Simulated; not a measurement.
## Gradients and hyperfine constants around a point defect in In2O3 with Cu replacing In

Defect: Cu replacing In, cell charge -1, 40 atoms; a supercell of In2O3 (corundum type, R-3c) built from a structure deposited in the COD, with the ions relaxed around the defect (PBE).

```yaml
crystal:
  lattice:
    - [-5.48700, -3.16792, 4.83667]
    - [5.48700, -3.16792, 4.83667]
    - [0.00000, 6.33584, 4.83667]
  atoms:
    - { symbol: Cu, position: [0.35637, 0.35679, 0.35474] }
    - { symbol: In, position: [0.85600, 0.85791, 0.35482] }
    - { symbol: In, position: [0.85968, 0.35494, 0.85891] }
    - { symbol: In, position: [0.35428, 0.85760, 0.85919] }
    - { symbol: In, position: [0.14636, 0.14965, 0.14864] }
    - { symbol: In, position: [0.63585, 0.63841, 0.14391] }
    - { symbol: In, position: [0.64080, 0.14260, 0.63982] }
    - { symbol: In, position: [0.14461, 0.63721, 0.63807] }
    - { symbol: In, position: [0.64174, 0.64211, 0.64269] }
    - { symbol: In, position: [0.14915, 0.14675, 0.63628] }
    - { symbol: In, position: [0.14393, 0.63544, 0.14722] }
    - { symbol: In, position: [0.63626, 0.14666, 0.14758] }
    - { symbol: In, position: [0.85943, 0.85828, 0.85904] }
    - { symbol: In, position: [0.35961, 0.35920, 0.85725] }
    - { symbol: In, position: [0.35682, 0.85543, 0.35734] }
    - { symbol: In, position: [0.85204, 0.35655, 0.35976] }
    - { symbol: O, position: [0.60426, 0.39809, 0.75176] }
    - { symbol: O, position: [0.10225, 0.90017, 0.74603] }
    - { symbol: O, position: [0.09025, 0.39729, 0.25060] }
    - { symbol: O, position: [0.60046, 0.89748, 0.24733] }
    - { symbol: O, position: [0.74811, 0.60402, 0.39836] }
    - { symbol: O, position: [0.25882, 0.10297, 0.39661] }
    - { symbol: O, position: [0.24798, 0.60187, 0.89754] }
    - { symbol: O, position: [0.74660, 0.10123, 0.90096] }
    - { symbol: O, position: [0.39794, 0.75230, 0.60398] }
    - { symbol: O, position: [0.90074, 0.24897, 0.60458] }
    - { symbol: O, position: [0.89812, 0.74562, 0.10143] }
    - { symbol: O, position: [0.39582, 0.26567, 0.11067] }
    - { symbol: O, position: [0.39392, 0.59676, 0.25732] }
    - { symbol: O, position: [0.89902, 0.10014, 0.24771] }
    - { symbol: O, position: [0.89981, 0.60068, 0.74899] }
    - { symbol: O, position: [0.39981, 0.10257, 0.75590] }
    - { symbol: O, position: [0.26246, 0.39780, 0.58924] }
    - { symbol: O, position: [0.74997, 0.89742, 0.60233] }
    - { symbol: O, position: [0.74792, 0.39808, 0.09979] }
    - { symbol: O, position: [0.24792, 0.90011, 0.10255] }
    - { symbol: O, position: [0.60327, 0.25058, 0.39887] }
    - { symbol: O, position: [0.09984, 0.75204, 0.39862] }
    - { symbol: O, position: [0.10614, 0.25105, 0.89692] }
    - { symbol: O, position: [0.60047, 0.74900, 0.89867] }
```

Atoms are numbered from 1 in the order listed; like atoms form one site, named after its first atom.

The defect sits at fractional position (0.3564, 0.3568, 0.3547).

The numbers come from a DFT calculation (r2SCAN, plane waves and PAW, scalar-relativistic, collinear spin, 500 eV cutoff, Γ-centred 3×3×3 k-points, Fermi–Dirac smearing 0.01 eV, cell charge -1). Start moments as typed (μB): 1 on each Cu, none on the rest.

Conventions: |V_zz| ≥ |V_yy| ≥ |V_xx|, η = (V_xx − V_yy)/V_zz, C_Q = eQV_zz/h.

Moments used: Q(63Cu) = -220.0 mb; Q(17O) = -25.58 mb; Q(115In) = 772.0 mb.

A_iso = (2μ₀/3) g_e μB g_N μN ρ_s(0)/(2S h), the Fermi-contact part, from the all-electron spin density at the nucleus; none is given for heavy atoms that carry spin.

The last gradient column comes from a run on the pure host: its own cell of 10 atoms at the same lattice, r2SCAN, 6×6×6 k-points, ions relaxed with PBE. Small differences can come from the two k-meshes.

Q: What gradients do the nuclei at and around the defect feel?

A: The cell carries 1 unpaired electron (S = 1/2).

| site | atoms alike | distance (Å) | V_zz (10²¹ V/m²) | η | C_Q (MHz) | V_zz (η) in the pure host | m (μB) | A_iso (MHz) |
| --- | --- | --- | --- | --- | --- | --- | --- | --- |
| Cu | 1 | 0.00 | 23.5 | 0.78 | -125 | In 4.91 (0.00) | 0.70 | -183.2 (63Cu) |
| O33 | 1 | 2.01 | -4.93 | 0.72 | 3.05 | -4.17 (0.57) | 0.08 | -44.4 (17O) |
| O29 | 1 | 2.06 | -4.05 | 0.74 | 2.50 | -4.17 (0.57) | 0.05 | -25.9 (17O) |
| O28 | 1 | 2.11 | -4.25 | 0.52 | 2.63 | -4.17 (0.57) | 0.08 | -44.0 (17O) |
| O37 | 1 | 2.14 | -3.80 | 0.97 | 2.35 | -4.17 (0.57) | 0.01 | -0.1 (17O) |
| O22 | 1 | 2.21 | -4.49 | 0.48 | 2.77 | -4.17 (0.57) | 0.04 | -18.6 (17O) |
| O19 | 1 | 2.32 | -5.60 | 0.58 | 3.47 | -4.17 (0.57) | 0.01 | 0.9 (17O) |
| In5 | 1 | 3.01 | 2.50 | 0.54 | 46.6 | 4.91 (0.00) | 0.00 | -19.1 (115In) |
| In12 | 1 | 3.17 | 4.97 | 0.36 | 92.8 | 4.91 (0.00) | 0.00 | -24.6 (115In) |
| In11 | 1 | 3.17 | 4.36 | 0.58 | 81.4 | 4.91 (0.00) | 0.00 | -12.8 (115In) |
| In10 | 1 | 3.17 | 4.83 | 0.82 | 90.2 | 4.91 (0.00) | 0.00 | -32.5 (115In) |
| In6 | 1 | 3.54 | 5.87 | 0.28 | 110 | 4.91 (0.00) | 0.00 | -5.6 (115In) |
| In7 | 1 | 3.60 | 6.64 | 0.61 | 124 | 4.91 (0.00) | 0.00 | -16.4 (115In) |
| In16 | 1 | 3.95 | -7.50 | 0.73 | -140 | 4.91 (0.00) | 0.00 | -20.9 (115In) |
| O18 | 1 | 5.10 | -4.19 | 0.70 | 2.59 | -4.17 (0.57) | 0.00 | 0.2 (17O) |
| In13 | 1 | 6.75 | 5.87 | 0.15 | 110 | 4.91 (0.00) | 0.00 | -2.0 (115In) |

The nearest sites are listed, then the nearest (where missing) and the farthest of each element, and those where the tensor moves most or the moment is largest: 16 of 40 sites, with |V_zz| up to 5.87 on the others.

Against the pure host, among the host's own atoms, the gradient tensor moves most on In16 at 3.95 Å, by 6.60 along its most changed direction (V_zz from 4.91 to -7.50, now along another axis); on In13, the farthest listed (6.75 Å), it moves by 1.08. On In16 the largest value lies along another axis than in the host, so the two V_zz can't be compared directly.

The impurity has 6 O at 2.01–2.32 Å.

The defect repeats with the cell of 40 atoms, so it feels its images. In16, O18 and In13 lie about as near to a second image as to the first, so V_zz and η there (zeros too) aren't those beside a lone defect. The gap on the mesh is only 0.17 eV, so the electronic state itself may be unsound. A uniform background compensates the cell's charge. The program didn't check the stability of this electronic state in full, so a lower one may lie near. Without spin–orbit coupling (the program notes it for In) the gradients can shift by some per cent, and by up to a factor of two as the program warns. Where η is near 1 the sign of V_zz means little. At these positions the forces reach 0.3 eV/Å with r2SCAN. Semilocal functionals spread defect spins too far and underestimate core polarisation. Measured constants also hold orbital terms, which on transition-metal ions can be as large as the contact part and opposite in sign.

Cost: of two timed runs behind this (inputs of 10 to 40 atoms), the shorter needed 71 s of wall time and the longer 2.8 min, on 1 to 4 threads of Arm Neoverse N1 or Intel Xeon 6975P-C (Granite Rapids). Launch command of the longer: `dft run input.yaml --threads 4 --pin off --max-ram 10240MiB --backend cpu --events-out ev --progress --plain --runs-dir out`. The machines were shared, so the times are rough. The program was a development build.
